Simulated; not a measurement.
Level of theory: DFT PBE, scalar-relativistic, plane waves, PAW. Several structures of LiBeF3 were relaxed, and the powder pattern of one of them was computed from 10° to 70° in 2θ (λ = 1.5406 Å; lines under 1 % are left out).

Cu Kα1 powder pattern (kinematic, no thermal factors).
```json
{"2θ (°)": "10.59", "relative intensity": "26"}
{"2θ (°)": "18.91", "relative intensity": "57"}
{"2θ (°)": "21.10", "relative intensity": "53"}
{"2θ (°)": "21.27", "relative intensity": "34"}
{"2θ (°)": "22.33", "relative intensity": "77"}
{"2θ (°)": "27.64", "relative intensity": "8"}
{"2θ (°)": "29.55", "relative intensity": "26"}
{"2θ (°)": "32.14", "relative intensity": "11"}
{"2θ (°)": "32.19", "relative intensity": "18"}
{"2θ (°)": "35.69", "relative intensity": "31"}
{"2θ (°)": "36.42", "relative intensity": "77"}
{"2θ (°)": "37.41", "relative intensity": "46"}
{"2θ (°)": "37.79", "relative intensity": "100"}
{"2θ (°)": "38.37", "relative intensity": "64"}
{"2θ (°)": "38.67", "relative intensity": "58"}
{"2θ (°)": "39.20", "relative intensity": "8"}
{"2θ (°)": "40.16", "relative intensity": "8"}
{"2θ (°)": "40.62", "relative intensity": "5"}
{"2θ (°)": "41.22", "relative intensity": "7"}
{"2θ (°)": "41.92", "relative intensity": "63"}
{"2θ (°)": "42.96", "relative intensity": "10"}
{"2θ (°)": "43.32", "relative intensity": "4"}
{"2θ (°)": "45.57", "relative intensity": "24"}
{"2θ (°)": "45.58", "relative intensity": "12"}
{"2θ (°)": "46.41", "relative intensity": "2"}
{"2θ (°)": "47.15", "relative intensity": "18"}
{"2θ (°)": "49.10", "relative intensity": "9"}
{"2θ (°)": "50.07", "relative intensity": "31"}
{"2θ (°)": "50.63", "relative intensity": "9"}
{"2θ (°)": "51.22", "relative intensity": "16"}
{"2θ (°)": "52.54", "relative intensity": "14"}
{"2θ (°)": "52.64", "relative intensity": "2"}
{"2θ (°)": "52.99", "relative intensity": "9"}
{"2θ (°)": "54.25", "relative intensity": "1"}
{"2θ (°)": "54.95", "relative intensity": "6"}
{"2θ (°)": "54.97", "relative intensity": "18"}
{"2θ (°)": "56.76", "relative intensity": "22"}
{"2θ (°)": "57.08", "relative intensity": "4"}
{"2θ (°)": "57.30", "relative intensity": "7"}
{"2θ (°)": "59.06", "relative intensity": "5"}
{"2θ (°)": "59.40", "relative intensity": "3"}
{"2θ (°)": "59.46", "relative intensity": "12"}
{"2θ (°)": "59.62", "relative intensity": "2"}
{"2θ (°)": "59.98", "relative intensity": "4"}
{"2θ (°)": "60.98", "relative intensity": "7"}
{"2θ (°)": "61.34", "relative intensity": "6"}
{"2θ (°)": "61.97", "relative intensity": "2"}
{"2θ (°)": "61.99", "relative intensity": "1"}
{"2θ (°)": "63.01", "relative intensity": "2"}
{"2θ (°)": "65.04", "relative intensity": "2"}
{"2θ (°)": "66.29", "relative intensity": "24"}
{"2θ (°)": "66.53", "relative intensity": "2"}
{"2θ (°)": "66.55", "relative intensity": "9"}
{"2θ (°)": "66.63", "relative intensity": "3"}
{"2θ (°)": "67.24", "relative intensity": "7"}
{"2θ (°)": "69.09", "relative intensity": "4"}
{"2θ (°)": "69.25", "relative intensity": "5"}
{"2θ (°)": "69.63", "relative intensity": "2"}
```

Question: Which structure gives it?
1. Space group Cm (No. 8), monoclinic, a = 16.731 Å, b = 2.818 Å, c = 4.698 Å, β = 93.8°. Li on its first site is surrounded by 2 F at 1.86 Å and 3 F at 2.09–2.11 Å; Be on its first site is surrounded by 4 F at 1.56–1.62 Å; F on its first site is surrounded by 1 Be at 1.56 Å and 2 Li at 1.86 Å; 7 more sites not described.
2. Space group Pm-3m (No. 221), cubic, a = 3.498 Å. Li is surrounded by 12 F at 2.47 Å; Be is surrounded by 6 F at 1.75 Å; F is surrounded by 2 Be at 1.75 Å, 4 Li at 2.47 Å and 8 F at 2.47 Å.
3. Space group Amm2 (No. 38), orthorhombic, a = 2.768 Å, b = 5.228 Å, c = 8.165 Å. Li has 5 F at 1.94–2.05 Å; Be is surrounded by 2 F at 1.52 Å and 2 F at 1.65 Å; F on a site of symmetry mm2 has 2 Be at 1.65 Å and 1 Li at 2.05 Å; 1 more site not described.

Answer: 1. Its strongest line, at 2θ = 37.79°, has d = λ/(2 sin θ) = 2.379 Å and is the (1 1 1) reflection of the conventional Cm cell with a = 16.731 Å, b = 2.818 Å, c = 4.698 Å, β = 93.8°. The others have their strongest lines at 44.8° (2); 20.2° (3).

The cells needn't be stable.
